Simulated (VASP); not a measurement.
Crystal: LiBr.

```
CELL_PARAMETERS angstrom
3.83946 0.00000 0.00000
-1.91973 3.32507 0.00000
0.00000 0.00000 6.42604
ATOMIC_POSITIONS crystal
Li 0.00000 0.00000 0.00000
Li 0.00000 0.00000 0.50000
Br 0.33333 0.66667 0.25000
Br 0.66667 0.33333 0.75000
```

The cell was built by a generator and needn't be a form met in nature.

Base run:

| Item | Value |
| --- | --- |
| Program | VASP 6.6.1 |
| Functional | PBE |
| Potentials or basis | VASP PAW PBE potentials, release 64 (Li_sv, Br) |
| Cutoff | 520 eV |
| k mesh | 6 × 6 × 4 |
| Occupations | gaussian, width 0.01 eV |
| Spin | no spin polarisation |

Its results: band gap on the k mesh 4.97 eV, direct.

Question: The run is repeated on the same cell with these changes: functional from PBE to PBEsol; further incar settings from ALGO = Normal; EDIFF = 1e-06; NBANDS = 18 to ALGO = Normal; EDIFF = 1e-07; NBANDS = 18. What comes out?

Answer: Band gap on the k mesh 4.80 eV, direct.

Wall time of the runs with 4 atoms in the input: PBE single point, 15 s; PBEsol single point, 16 s. They ran on one MPI rank of Intel Xeon 6975P-C (Granite Rapids). Launch command: `mpirun -np 1 vasp_std > vasp.out`. Each time covers all that its run computed. The hosts were shared, so the times are rough.
